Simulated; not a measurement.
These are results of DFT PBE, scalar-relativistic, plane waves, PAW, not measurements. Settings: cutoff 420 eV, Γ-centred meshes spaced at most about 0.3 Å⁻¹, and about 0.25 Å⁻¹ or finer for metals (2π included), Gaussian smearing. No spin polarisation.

Temperature and zero-point effects are left out.

Question: Order these relaxed structures of Ga2GeSe3 by energy, lowest first, with the energy over the lowest of them.
A.

```xyz
6
Lattice="-2.7641 2.7641 5.1363 2.7641 -2.7641 5.1363 2.7641 2.7641 -5.1363" Properties=species:S:1:pos:R:3 pbc="T T T"
Ga    0.0000    2.7641    5.0500
Ga    2.7641    0.0000    5.0500
Ge    0.0000    0.0000    4.9413
Se    0.0000    0.0000    2.3818
Se    2.7641    0.0000    2.4742
Se    0.0000    2.7641    2.4742
```

B.

```xyz
6
Lattice="7.0558 0.0000 0.0000 -3.5279 6.1105 0.0000 0.0000 0.0000 3.4027" Properties=species:S:1:pos:R:3 pbc="T T T"
Ga    3.5279    2.0368    1.7014
Ga    0.0000    4.0737    1.7014
Ge    0.0000    0.0000    1.7014
Se    3.5279    0.0000    0.0000
Se   -1.7639    3.0552    0.0000
Se    1.7639    3.0552    0.0000
```

Answer: A (0 meV/atom), B (90 meV/atom). Forms: A I4mm; B P6/mmm. Counting Se atoms around Ga and Ge (those within 1.25 times the shortest such distance or 1.15 times the sum of covalent radii, 1.27 where that leaves under three; the shortest distance is added where it exceeds 1.18 times the sum of covalent radii): A has Ga 2, Ge 1; B has Ga 6, Ge 12 from 3.9 Å. Both come from invented guesses. The lowest form computed isn't among them: it has space group P-4m2 (No. 115), 25.4 Å³/atom and lies 268 meV/atom below the best shown. Even the lowest of the cells shown lies +0.10 eV/atom against the elements.

Cells relaxed within their symmetry can be saddle points. Some types were kept out of the candidates beforehand, so the set may lack a known form.
